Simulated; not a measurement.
Structure search: one NaTi2O4 candidate

These are results of an electronic-structure code, DFT PBE, scalar-relativistic, plane waves, PAW, not measurements. Cutoff 420 eV, Gaussian smearing, Γ-centred meshes. Cell and atoms relax first on a coarse mesh and then on a finer one. In between, the cell is made exact in the group found at 0.06 Å. In metals the finer mesh still leaves noise of several meV/atom or more. The steps can't lower the symmetry of their start. Collinear spin, starting moments Ti 1.0 (×2) μB.

The guess for NaTi2O4 was made by a generator: random cell by space group and Wyckoff sites (R-3m, No. 166). The dimensions are guesses.

```cif
data_structure
_symmetry_space_group_name_H-M 'P 1'
_symmetry_Int_Tables_number 1
_cell_length_a 4.7502
_cell_length_b 4.7502
_cell_length_c 4.7502
_cell_angle_alpha 67.092
_cell_angle_beta 67.092
_cell_angle_gamma 67.092
_cell_volume 87.30
loop_
_atom_site_label
_atom_site_type_symbol
_atom_site_fract_x
_atom_site_fract_y
_atom_site_fract_z
_atom_site_occupancy
Na1 Na 0.50000 0.50000 0.50000 1
Ti1 Ti 0.19661 0.19661 0.19661 1
Ti2 Ti 0.80339 0.80339 0.80339 1
O1 O 0.00000 0.00000 0.00000 1
O2 O 0.50000 0.50000 0.00000 1
O3 O 0.00000 0.50000 0.50000 1
O4 O 0.50000 0.00000 0.50000 1
```

The zero of energy is the elements' standard structures at the same level (O₂ as a molecule); no fitted shifts are applied.

**Question.** Describe the relaxed structure.

**Answer.** The symmetry stays R-3m (No. 166). The volume per atom shrinks by 4.0 %, from 12.5 to 12.0 Å³. The shortest distance goes from 2.13 Å (Ti–O) to 1.87 Å (Ti–O). The ratio c/a of the conventional cell changes by a factor of 0.71. The energy falls by about 1.1 eV/atom (the start's value is from the coarse mesh). Conventional cell: a = 5.814 Å, c = 8.585 Å. Na is surrounded by 6 O at 2.21 Å, 2 Ti at 2.42 Å and 6 Ti at 3.39 Å; Ti has 4 O at 1.87–1.95 Å, 1 Na at 2.42 Å and 3 Na at 3.39 Å; O on a site of symmetry -3m has 2 Ti at 1.87 Å; O on a site of symmetry 2/m is surrounded by 2 Ti at 1.95 Å and 2 Na at 2.21 Å.

```cif
data_structure
_symmetry_space_group_name_H-M 'R-3m:H'
_symmetry_Int_Tables_number 166
_cell_length_a 5.8145
_cell_length_b 5.8145
_cell_length_c 8.5848
_cell_angle_alpha 90.000
_cell_angle_beta 90.000
_cell_angle_gamma 120.000
_cell_volume 251.35
loop_
_atom_site_label
_atom_site_type_symbol
_atom_site_symmetry_multiplicity
_atom_site_Wyckoff_symbol
_atom_site_fract_x
_atom_site_fract_y
_atom_site_fract_z
_atom_site_occupancy
Na1 Na 3 b 0.33333 0.66667 0.16667 1
Ti1 Ti 6 c 0.33333 0.66667 0.88480 1
O1 O 3 a 0.00000 0.00000 0.00000 1
O2 O 9 e 0.16667 0.33333 0.33333 1
```

**Question.** How does it come out in energy, and is it a metal?

**Answer.**

- Energy over the elements: −2.25 eV/atom
- Gap on the 12×12×12 mesh of the 7-atom cell: 0 eV (a metal)
- Net moment per atom: 0.14 μB
- Moment by site: Ti 0.3 (×2) μB

A negative formation energy is needed for stability but isn't enough: competing phases decide.

The last run used collinear spin and Gaussian smearing of 0.10 eV. In such compounds of Ti a zero gap at this level may well be an artefact, since no Hubbard U is applied. The magnetic state reached may not be the lowest. Symmetry constrained the relaxation, so the result can be a saddle point. Site moments count only spheres around the atoms; the net moment includes the space between them.

Wall-clock times with 7 atoms in the input, where recorded: PBE single point, 23 s; PBE cell relaxation (2 runs), 2.7 to 3.8 min each. They ran on one thread of Arm Neoverse V2. Launch command: `dft run input.yaml --threads 1 --pin off --max-ram 2560MiB --backend cpu --events-out ev --progress --plain --runs-dir out`. The times give a sense of scale, and aren't a controlled comparison. The hosts were shared with other jobs. The program was a development build.
